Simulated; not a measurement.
Runs of the program on TePd. Symmetry: P-6m2, No. 187, hexagonal system. Conventional cell: a = 4.035 Å, b = 4.035 Å, c = 3.938 Å, α = 90.00°, β = 90.00°, γ = 120.00°. Pd (site symmetry -6m2) is surrounded by 6 Te at 3.05 Å. Te (site symmetry -6m2) has 6 Pd at 3.05 Å as nearest neighbours. Measurements of this composition are mostly on another form, of space group No. 194.

| task | level | U | cutoff (eV) | points for each segment of the path | hubbard projectors | double counting | gap on the mesh (eV) | pressure (GPa) |
| --- | --- | --- | --- | --- | --- | --- | --- | --- |
| band structure | r2SCAN+U | Pd d U = 6 eV | 500 | 14 | ortho-atomic (the default) | fll (the default) | none | (b) |
| band structure | r2SCAN | - | 500 | 14 | - | - | none | -12.2 |
| band structure | r2SCAN+U | Pd d U = 5 eV | 500 | 14 | ortho-atomic (the default) | fll (the default) | none | (a) |
| band structure | r2SCAN+U | Pd d U = 2 eV | 500 | 14 | ortho-atomic (the default) | fll (the default) | none | -12.2 |
| band structure | r2SCAN+U | Pd d U = 4 eV | 500 | 14 | ortho-atomic (the default) | fll (the default) | none | -12.1 |
| single point | PBE | - | 420 | - | - | - | none | -11.1 |
| band structure | r2SCAN+U | Pd d U = 3 eV | 500 | 14 | ortho-atomic (the default) | fll (the default) | none | -12.2 |
| band structure | r2SCAN+U | Pd d U = 8 eV | 500 | 14 | ortho-atomic (the default) | fll (the default) | none | -11.4 |

Alike in all rows: potentials or basis built-in PAW; no spin polarisation; cell as given; k mesh 8 × 8 × 7; smearing fermi-dirac 0.05 eV.

**Question.** Estimate the missing entries.

**Answer.** (a) -12.0; (b) -11.8.

Caveats: the PAW data sets come from PBE, with cores solved anew for the run's functional, which leaves a small shift of forces and pressure (some runs); U without spin polarisation on a metal has little footing (some runs); the U is typed as a test and isn't derived for this compound (some runs).

A k mesh can miss the band edges, and the runs leave out spin-orbit coupling on Pd, Te.

A gap of «none» marks a metal or a gap under the smearing width.

Not every run made on this cell is shown here.

Wall time of the runs with 2 atoms in the input: PBE single point, 3.1 s on one thread of Intel Xeon at 2.3 GHz; r2SCAN+U band structure (6 runs), 12 to 16 s each on 2 threads of Arm Neoverse V2; r2SCAN band structure, 15 s on 2 threads of Arm Neoverse V2. Launch command of the longest: `dft run input.yaml --threads 2 --pin off --max-ram 5632MiB --backend cpu --events-out ev --progress --plain --runs-dir out`. Each time covers all that its run computed. The hosts were shared, and the program was a development build.
